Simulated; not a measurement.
Level of theory: DFT PBE, scalar-relativistic, plane waves, PAW. Several structures of Hf4N2O from a search were relaxed, and the powder pattern of one of them was computed from 10° to 70° in 2θ (λ = 1.5406 Å).

Cu Kα1 powder pattern (kinematic, no thermal factors).
```json
{"2θ (°)": "32.50", "relative intensity": "18"}
{"2θ (°)": "33.17", "relative intensity": "24"}
{"2θ (°)": "36.61", "relative intensity": "100"}
{"2θ (°)": "41.26", "relative intensity": "2"}
{"2θ (°)": "47.12", "relative intensity": "20"}
{"2θ (°)": "53.92", "relative intensity": "2"}
{"2θ (°)": "57.98", "relative intensity": "20"}
{"2θ (°)": "61.52", "relative intensity": "20"}
{"2θ (°)": "68.06", "relative intensity": "2"}
{"2θ (°)": "68.45", "relative intensity": "20"}
{"2θ (°)": "69.61", "relative intensity": "3"}
{"2θ (°)": "69.85", "relative intensity": "2"}
```

Question: Which structure gives it?
A. Space group R-3m (No. 166), trigonal, a = 3.251 Å, c = 31.084 Å. Hf on its first site has 3 N at 2.28 Å and 12 Hf at 3.10–3.25 Å; N is surrounded by 6 Hf at 2.21–2.28 Å; O has 6 Hf at 2.35 Å; 1 more site not described.
B. Space group I4/mmm (No. 139), tetragonal, a = 4.572 Å, c = 8.947 Å. Hf on a site of symmetry 4mm is surrounded by 4 N at 2.29 Å, 1 O at 2.31 Å and 12 Hf at 3.15–3.25 Å; around N lie 6 Hf at 2.24–2.29 Å; around O lie 6 Hf at 2.29–2.31 Å; 1 more site not described.
C. Space group P-3m1 (No. 164), trigonal, a = 3.179 Å, c = 10.796 Å. Hf on its first site is surrounded by 3 N at 2.25 Å, 3 O at 2.36 Å and 9 Hf at 3.18–3.21 Å; around N lie 6 Hf at 2.25–2.27 Å; around O lie 6 Hf at 2.36 Å; 1 more site not described.

Answer: C. Its strongest line, at 2θ = 36.61°, has d = λ/(2 sin θ) = 2.452 Å and is the (1 0 2) reflection of the conventional P-3m1 cell with a = 3.179 Å, c = 10.796 Å. The others have their strongest lines at 34.2° (I4/mmm); 37.8° (R-3m). In energy it is the lowest of those shown.

These are computed cells and needn't be stable.

Run times: 3 of the runs behind this (PBE cell relaxation; inputs of 7 atoms) took 3.1 to 14 min of wall time each, on one thread of Arm Neoverse V1. Launch command: `dft run input.yaml --threads 1 --pin off --max-ram 2560MiB --backend cpu --events-out ev --progress --plain --runs-dir out`. The hosts were shared, so the times are rough. The program was a development build.
